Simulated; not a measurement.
PdWSe₃ (P6/mmm)

Computed with DFT PBE, scalar-relativistic, plane waves, PAW.

Settings: cutoff 420 eV, Γ-centred mesh 12×12×8 on the computed 5-atom cell, Gaussian smearing of 0.10 eV; collinear spin from starting moments 0.0 -2.5 0.0 0.0 0.0 μB.

The structure is relaxed at this level of theory with its symmetry kept, and needn't be the ground state of this composition.

Space group P6/mmm (No. 191). a = 5.600 Å, b = 5.600 Å, c = 5.035 Å, α = 90.00°, β = 90.00°, γ = 120.00°
| atom | site | symmetry | x | y | z |
| --- | --- | --- | --- | --- | --- |
| Pd | 1b | 6/mmm | 0.0000 | 0.0000 | 0.5000 |
| W | 1a | 6/mmm | 0.0000 | 0.0000 | 0.0000 |
| Se | 3g | mmm | 0.5000 | 0.0000 | 0.5000 |

Question: Formation energy from the elements' standard states (uncorrected)?

Answer: +1.400 eV/atom.

Question: Kohn–Sham band gap?

Answer: none (metal).

Question: Density of states at the Fermi level?

Answer: 3.3 states/eV per cell.

Question: Orbital (Löwdin) character within 0.5 eV of the Fermi level?

Answer: Se 4p 39 %, W 5d 39 %, Pd 4d 10 %.

Question: Bader charge by site (e)?

Answer: Pd (1 in the cell) -0.29, W (1 in the cell) 0.73, Se (3 in the cell) -0.15.

Question: Total moment?

Answer: -3.70 μB per cell.

Question: Moment by site (μB)?

Answer: W2 -2.25.

Spin-orbit coupling is left out, which matters for the bands of heavy elements.

Only this magnetic start was tried.

Another cell of PdWSe3 relaxed alike, in R32, lies 1.20 eV/atom lower, so this cell isn't the stable form at this level.

The cell was found from a structure generator's guess, not taken from experiment. Löwdin shares on free-atom orbitals overweight diffuse shells.

Timing: 3 of the runs behind this (inputs of 5 atoms) needed 3.9 to 6.2 min of wall time each, on one thread of Arm Neoverse V1. Launch command: `dft run input.yaml --threads 1 --pin off --max-ram 2560MiB --backend cpu --events-out ev --progress --plain --runs-dir out`. The hosts were shared, so the times are rough. The program was a development build.
